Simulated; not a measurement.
input.yaml

```yaml
crystal:
  lattice:
    - [0.0, 1.7313518157, 1.7313518157]
    - [1.7313518157, 0.0, 1.7313518157]
    - [1.7313518157, 1.7313518157, 0.0]
  atoms:
    - { symbol: C, position: [0.5, 0.5, 0.5] }
    - { symbol: C, position: [0.75, 0.75, 0.75] }
hamiltonian:
  xc: r2scan
  pseudopotentials:
    kind: paw
    paw:
      C: "pseudopotentials/C.paw"
basis:
  ecutwfc: 500
  fft_grid_basis: typed
kpoints:
  mp_grid: { grid: [13, 13, 13], shift: [0, 0, 0] }
magnetization:
  spin_polarized: false
scf:
  occupations: { method: fermi_dirac, width: 0.05 }
  lower_state_search: "off"
output:
  stress: true
```

and its output:

```
Engine: dft, x86_64-unknown-linux-gnu
Pseudopotentials: kind: paw
Pseudopotential: C, paw, valence charge 4, recommended cutoff 500 eV (meta_gga) 
Functional definition: r2SCAN
  parameter k0 = 0.174
  parameter k1 = 0.065
  parameter a1 = 4.9479
  exchange = r2scan_x(k0 = k0, k1 = k1, a1 = a1)
  correlation = r2scan_c
Crystal: 2 atoms, lattice volume = 10.380 Å³
Basis set: ecut = 500 eV, 259 PW (Γ), exchange–correlation on 72×72×72 points (64 copies of the dense FFT grid, shifted against one another)
Bands: 8, of which v1, the nominal top of the filled ones, is band 4 counted from 1 (3 counted from 0)
Symmetry: 48 space group operations
Space group: Fd-3m (ITA 227), of the structure as read, at distance tolerance 2.2e-5 Å
k-points: 84 of 2197
Non-local potential: C, projectors of the file, l = 0: 2, l = 1: 2, l = 2: 1
PAW form: soft (Blöchl's): semilocal exchange-correlation on the pseudo side does not see the compensation charge
PAW frozen core: C, regenerated for the run's functional (the file was generated under x = pbe(κ = 0.804, μ = 0.2195149727645171), c = pbe(β = 0.06672455060314922))
PAW one-centre angular grid: C, 302 points (default); XC on 239 of its mesh's 2573 points in the sphere
Initial density: superposition of atomic densities (neutral atoms: chi_scale 0, normalization atom), corrected by the library's trained network
Initial wavefunctions: pseudopotential atomic-orbital guess
Functional: x = r2scan, c = r2scan; τ floored in thin density (d = 2e-4 eV/Å³)
SCF iter   1: F=-502.993885 eV  HF=-502.932681 eV  |F-HF|=6.12e-2  |Δ(HF+E_count)|=         —  Δρ=9.99e-3  dr2=3.36e-3  dr2_τ=4.92e-1  ethr=1.77e-3  ⟨swp⟩=5.1  Hψ=4578  notcnv=0
SCF iter   2: F=-502.996002 eV  HF=-502.995982 eV  |F-HF|=2.09e-5  |Δ(HF+E_count)|=   6.33e-2  Δρ=6.15e-3  dr2=1.13e-3  dr2_τ=7.77e-5  ethr=4.21e-5  ⟨swp⟩=2.0  Hψ=2016  notcnv=0
SCF iter   3: F=-502.996050 eV  HF=-502.996037 eV  |F-HF|=1.26e-5  |Δ(HF+E_count)|=   5.56e-5  Δρ=1.18e-3  dr2=4.38e-5  dr2_τ=1.16e-5  ethr=1.42e-5  ⟨swp⟩=2.0  Hψ=973  notcnv=0
SCF iter   4: F=-502.996053 eV  HF=-502.996052 eV  |F-HF|=8.95e-7  |Δ(HF+E_count)|=   1.46e-5  Δρ=1.65e-4  dr2=7.49e-7  dr2_τ=7.36e-8  ethr=5.48e-7  ⟨swp⟩=2.0  Hψ=956  notcnv=0
iter 5 did not close the SCF: its close was put off for the readings that it lacked (scf_convergence_deferred on its scf_iter line)
SCF iter   5: F=-502.996053 eV  HF=-502.996053 eV  |F-HF|=1.28e-8  |Δ(HF+E_count)|=   9.46e-7  Δρ=2.77e-5  dr2=2.35e-8  dr2_τ=3.06e-9  ethr=9.36e-9  ⟨swp⟩=2.0  Hψ=1008  notcnv=0
SCF iter   6: F=-502.996053 eV  HF=-502.996053 eV  |F-HF|=1.55e-11  |Δ(HF+E_count)|=   1.30e-8  Δρ=7.71e-7  dr2=1.28e-11  dr2_τ=2.80e-12  ethr=2.94e-10  ⟨swp⟩=2.1  Hψ=2320  notcnv=0
SCF 1 converged in 6 iterations: F = -502.996053 eV  dr2 = 1.28e-11
SCF converged after 6 iterations
Free energy (F): -502.996053 eV
Harris-Foulkes:  -502.996053 eV  (|F-HF|=1.55e-11)
Internal energy: -502.996053 eV  (E = F + TS)
E sigma→0 (E₀):  -502.996053 eV
Fermi energy:    17.216317 eV
--- Per-component energies (eV) ---
  E_band       = 38.908273
  E_kinetic    = 190.627380
  E_local      = -114.873741  (includes V_loc(G=0)·N_el)
  E_nonlocal   = 53.735298
  E_hartree    = 25.522191
  E_xc         = -97.539583
  E_vxc        = -134.883915  (∫ρ·V_xc dr)
  E_paw        = -202.002254  (= ΣΔE_a)
  E_vpaw       = -13.849196  (= ΣTr[D̂ρ^β])
  E_aug_tail   = 0.000009  (compensation charges beyond the density's cutoff)
  E_vtau       = 7.108069  (kinetic-family band-sum trace: ∫τ·v_τ [+ j·A + Jᵃ·Aᵃ] dr)
  E_ewald      = -358.415806
  E_core_change = -0.049547  (= ΣΔE_core)
  E_smearing   = -0.000000  (= −TS)
  E_closure    = -0.000000  (closes the sum)
  Σ components = -502.996053   (vs F -502.996053, Δ=0.00e0)
--- Stress (GPa, compression-positive) ---
       43.721731      -0.000000      -0.000000
       -0.000000      43.721731      -0.000000
        0.000000       0.000000      43.721731
  P = ⅓ Tr σ = 43.7217 GPa (437.217 kbar)
```

Launched by

```sh
dft run input.yaml --threads 1 --pin off --max-ram 3584MiB --backend cpu --events-out ev --progress --plain --runs-dir out
```

On 1 thread of Intel(R) Xeon(R) Platinum 8259CL CPU @ 2.50GHz (Skylake/Cascade Lake) (shared host) this took about 1.5 s of wall time and 1.5 s of CPU time.
